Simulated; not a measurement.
Structure optimisation: palladium, diamond

These are results of DFT, revPBE, plane waves (420 eV) with PAW, scalar-relativistic, not measurements. The PAW files were generated under PBE, with cores re-solved for the functional.

k-point mesh 10×10×10, Fermi-Dirac smearing 0.05 eV, starting moments 0.50 ×2 μB. Cell and atoms relax.

Starting structure:

```cif
data_structure
_symmetry_space_group_name_H-M 'P 1'
_symmetry_Int_Tables_number 1
_cell_length_a 3.8300
_cell_length_b 3.8300
_cell_length_c 3.8300
_cell_angle_alpha 60.000
_cell_angle_beta 60.000
_cell_angle_gamma 60.000
_cell_volume 39.73
loop_
_atom_site_label
_atom_site_type_symbol
_atom_site_fract_x
_atom_site_fract_y
_atom_site_fract_z
_atom_site_occupancy
Pd1 Pd 0.12500 0.12500 0.12500 1
Pd2 Pd 0.87500 0.87500 0.87500 1
```

Task: The pressure at the start is 27.4 GPa. By how much does the volume change?

Result: From 19.86 to 25.29 Å³ per atom, 27.3 %. The final cell has a = 5.871 Å.

Task: How much energy does the relaxation gain?

Result: 356.7 meV per atom.

Task: Which magnetic state does it end in?

Result: ferromagnetic, net 0.45 μB per atom; moments 0.45 ×2 μB.

Time and hardware: the revPBE relaxation behind this (2 atoms in its input) took 20 s of wall time on 2 threads (processor not recorded). The program was a development build.
